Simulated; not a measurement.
Level of theory: DFT PBE, scalar-relativistic, plane waves, PAW. All cells share a 420 eV cutoff and Γ-centred k meshes spaced about 0.3 Å⁻¹ or finer (0.25 for metals, 2π included). No spin polarisation.

Relaxed structures of MgCd₂O₃, with energies over the first row. Coordination counts O atoms around Cd and Mg (those within 1.25 times the shortest such distance or 1.15 times the sum of covalent radii).

```
#    form                           sites  V (Å³/atom)  coordination  ΔE (meV/atom)
1  Cmc2_1          Mg 4a; Cd 8b; O 8b, 4a         15.1    Mg 4, Cd 4              0
2   P-3m1          Mg 1a; Cd 2d; O 2d, 1b         12.2    Mg 6, Cd 6             24
3    Immm          Mg 2a; Cd 4i; O 4j, 2d         12.3    Mg 6, Cd 6             40
4  P4/nmm  Mg 2c; Cd 2c, 2c; O 2c, 2c, 2c         12.4    Mg 6, Cd 6             42
```

A further structure, relaxed alike:

```cif
data_structure
_symmetry_space_group_name_H-M 'I4/mmm'
_symmetry_Int_Tables_number 139
_cell_length_a 3.2859
_cell_length_b 3.2859
_cell_length_c 13.8446
_cell_angle_alpha 90.000
_cell_angle_beta 90.000
_cell_angle_gamma 90.000
_cell_volume 149.48
loop_
_atom_site_label
_atom_site_type_symbol
_atom_site_symmetry_multiplicity
_atom_site_Wyckoff_symbol
_atom_site_fract_x
_atom_site_fract_y
_atom_site_fract_z
_atom_site_occupancy
Mg1 Mg 2 a 0.00000 0.00000 0.00000 1
Cd1 Cd 4 e 0.50000 0.50000 0.16544 1
O1 O 4 e 0.00000 0.00000 0.15618 1
O2 O 2 b 0.50000 0.50000 0.00000 1
```

Question: Place it among the others.

Answer: It is the highest, 62 meV/atom above row 1, with space group I4/mmm (No. 139) and 12.5 Å³/atom. Counting O atoms around Cd and Mg, this cell has Mg 6, Cd 6 and row 1 has Mg 4, Cd 4. Mg is surrounded by 2 O at 2.16 Å and 4 O at 2.32 Å; Cd is surrounded by 5 O at 2.29–2.33 Å and 1 O at 2.47 Å; O on a site of symmetry 4mm is surrounded by 1 Mg at 2.16 Å, 4 Cd at 2.33 Å and 1 Cd at 2.47 Å; O on a site of symmetry 4/mmm is surrounded by 2 Cd at 2.29 Å and 4 Mg at 2.32 Å.

Trial moments fell under 0.15 μB along the way in P4/nmm; another start might hold them. With atoms moved at random, row 1 and row 2 came back. Row 3, row 4 and the further cell had no clear such test and can be saddle points.

Wall time of the runs, where recorded: PBE single point (2 runs, 12 atoms), 1.8 min each; PBE cell relaxation (5 runs, 6 to 12 atoms), 76 s to 11 min each. They ran on one thread of Intel Xeon at 2.5 GHz (Skylake/Cascade Lake). Launch command: `dft run input.yaml --threads 1 --pin off --max-ram 2560MiB --backend cpu --events-out ev --progress --plain --runs-dir out`. The times give a sense of scale, and aren't a controlled comparison. The hosts were shared, and the program was a development build.
